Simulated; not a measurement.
Guessed and relaxed cells of CsCrO2

A trial structure of CsCrO2 was built thus: Cs between sheets of the AgO2 type, stage 1 (Pmmm, No. 47) (host CrO2; sites filled 1 of 1). A sheet's type names the database crystal that the layer was cut from. The dimensions are guesses.

POSCAR.start

```
Cs Cr O
1.0
     2.96308    0.00000    0.00000
     0.00000    3.06899    0.00000
     0.00000    0.00000    5.99634
Cs Cr O
1 1 2
Direct
  0.50000 0.00000 0.50000
  0.50000 0.50000 0.00000
  0.00000 0.50000 0.77932
  0.00000 0.50000 0.22068
```

All numbers below come from an electronic-structure code, DFT PBE, scalar-relativistic, plane waves, PAW. Cutoff 420 eV, Gaussian smearing, Γ-centred meshes. Cell and atoms relax first on a coarse mesh and then on a finer one. In between, the cell is made exact in the group found at 0.06 Å. In metals the finer mesh still leaves noise of several meV/atom or more. The steps can't lower the symmetry of their start. Collinear spin, starting moments Cr 3.0 μB.

POSCAR.end

```
Cs Cr O
1.0
     3.03406    0.00000    0.00000
     0.00000    4.04630    0.00000
     0.00000    0.00000    6.28780
Cs Cr O
1 1 2
Direct
  0.50000 0.00000 0.50000
  0.50000 0.50000 0.00000
  0.00000 0.50000 0.80718
  0.00000 0.50000 0.19282
```

The symmetry stays Pmmm (No. 47). The volume per atom grows by 41.6 %, from 13.6 to 19.3 Å³. The shortest distance goes from 1.99 Å (Cr–O) to 1.94 Å (Cr–O). The energy falls by about 0.49 eV/atom (the start's value is from the coarse mesh).

| Item | Value |
| --- | --- |
| Volume per atom | 19.30 Å³ |
| Density | 4.67 g/cm³ |
| Formation energy | −1.36 eV/atom |
| Gap on the 16×12×8 mesh of the 4-atom cell | 0 eV (a metal) |
| Net moment per atom | 0.75 μB |
| Moment by site | Cr 2.3 μB |

The zero of energy is the elements' standard structures at the same level (O₂ as a molecule); no fitted shifts are applied. A negative formation energy is needed for stability but isn't enough: competing phases decide.

The last run used collinear spin and Gaussian smearing of 0.10 eV. In such compounds of Cr a zero gap at this level may well be an artefact, since no Hubbard U is applied. The magnetic state reached may not be the lowest. Symmetry constrained the relaxation, so the result can be a saddle point. In all, the 3 runs took 10 min on 1 thread of Arm Neoverse V1, with other jobs on the host. Site moments count only spheres around the atoms; the net moment includes the space between them.
